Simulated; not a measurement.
Level of theory: DFT PBE, scalar-relativistic, plane waves, PAW. All cells share a 420 eV cutoff and Γ-centred k meshes spaced about 0.3 Å⁻¹ or finer (0.25 for metals, 2π included). No spin polarisation.

All energies are static (0 K, no zero-point motion).

Two relaxed structures of In₂GaAs₃:

A.

```
CELL_PARAMETERS angstrom
4.27242 0.00000 0.00000
-2.13621 3.70002 0.00000
0.00000 0.00000 10.49388
ATOMIC_POSITIONS crystal
In 0.33333 0.66667 0.32800
In 0.66667 0.33333 0.67312
Ga 0.00000 0.00000 0.00058
As 0.00000 0.00000 0.23764
As 0.66667 0.33333 0.92851
As 0.33333 0.66667 0.58216
```

B.

```
CELL_PARAMETERS angstrom
-2.13167 2.13167 9.10042
2.13167 -2.13167 9.10042
2.13167 2.13167 -9.10042
ATOMIC_POSITIONS crystal
In 0.66287 0.66287 0.00000
In 0.33713 0.33713 0.00000
Ga 0.00000 0.00000 0.00000
As 0.42485 0.92485 0.50000
As 0.07515 0.57515 0.50000
As 0.75000 0.25000 0.50000
```

Question: Which form is favoured at zero pressure, and by what margin per atom?

Answer: B is lower, by 7 meV/atom. A has In and Ga ordered on zinc blende sites, space group P3m1 (No. 156), 27.6 Å³/atom and no gap on its mesh; B has In and Ga ordered on zinc blende sites, space group I-4m2 (No. 119), 27.6 Å³/atom and no gap. Counting As atoms around Ga and In (those within 1.25 times the shortest such distance or 1.15 times the sum of covalent radii), A and B both have In 4, Ga 4. Both come from trial cells of a structure search.

The zero gap of P3m1, I-4m2 may come from the functional, which often closes small gaps. Cells relaxed within their symmetry can be saddle points.

Run times: of two of the runs behind this (PBE cell relaxation; inputs of 6 atoms), the shorter needed 3.7 min of wall time and the longer 5.2 min, on one thread of Intel Xeon at 2.7 GHz. Launch command: `dft run input.yaml --threads 1 --pin off --max-ram 2560MiB --backend cpu --events-out ev --progress --plain --runs-dir out`. The hosts were shared, and the program was a development build.
